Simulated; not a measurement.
A trial structure of MnF2 was built thus: random cell by space group and Wyckoff sites (P3m1, No. 156). Lengths were set from tabulated atomic sizes, so they are only a guess.

```yaml
crystal:
  lattice:
    - [2.73025, 0.00000, 0.00000]
    - [-1.36513, 2.36447, 0.00000]
    - [0.00000, 0.00000, 6.16427]
  atoms:
    - { symbol: Mn, position: [0.33333, 0.66667, 0.52858] }
    - { symbol: F, position: [0.00000, 0.00000, 0.82346] }
    - { symbol: F, position: [0.66667, 0.33333, 0.82994] }
```

Computed with DFT PBE, scalar-relativistic, plane waves, PAW. Cutoff 420 eV, Gaussian smearing, Γ-centred meshes. Cell and atoms relax first on a coarse mesh and then on a converged one. In between, the cell is made exact in the group found at 0.06 Å. The steps can't lower the symmetry of their start. Collinear spin, starting moments Mn 4.0 μB.

A guess keeps its type if space group and coordination stay and the shape of the cell changes little (axis ratios within about 15 %, angles within 6°); the volume may change.

Q: Will the relaxed cell still be of the starting type?

A: It doesn't keep its type. The symmetry goes from P3m1 (No. 156) to P-3m1 (No. 164). The end has the cadmium iodide type. The volume per atom grows by 23.0 %, from 13.3 to 16.3 Å³. The shortest distance goes from 1.58 Å (F–F) to 2.16 Å (Mn–F). Counting neighbours within 15 % of an atom's shortest distance, the start has F 3, Mn 12 and the end F 3, Mn 6. In detail, at the end Mn is surrounded by 6 F at 2.16 Å; F has 3 Mn at 2.16 Å.

```
Mn F
1.0
     3.34328    0.00000    0.00000
    -1.67164    2.89537    0.00000
     0.00000    0.00000    5.05548
Mn F
1 2
Direct
  0.00000 0.00000 0.50000
  0.66667 0.33333 0.31007
  0.33333 0.66667 0.68993
```

The zero of energy is the elements' standard structures at the same level (F₂ as a molecule); no fitted shifts are applied.

Q: At what energy does it end?

A: −2.241 eV/atom.

The last run used collinear spin, a 12×12×6 mesh (in the run's order of axes) for its 3-atom cell and Gaussian smearing of 0.02 eV. No dispersion correction is applied, so the spacing and binding between layers, chains or molecules are poorly described. No Hubbard U is applied to the 3d shell of Mn. Another magnetic order may lie lower. Symmetry constrained the relaxation, so the result can be a saddle point. Another cell of MnF2 relaxed alike, in Fm-3m, lies 14 meV/atom lower, so this cell isn't the stable form at this level.

Wall-clock times with 3 atoms in the input, where recorded: PBE single point, 5.8 s; PBE cell relaxation (3 runs), 19 s to 1.7 min each. They ran on one thread of AMD EPYC 7R43 (Zen 3). Launch command: `dft run input.yaml --threads 1 --pin off --max-ram 2560MiB --backend cpu --events-out ev --progress --plain --runs-dir out`. Each time covers all that its run computed. The hosts were shared, so the times are rough. The program was a development build.
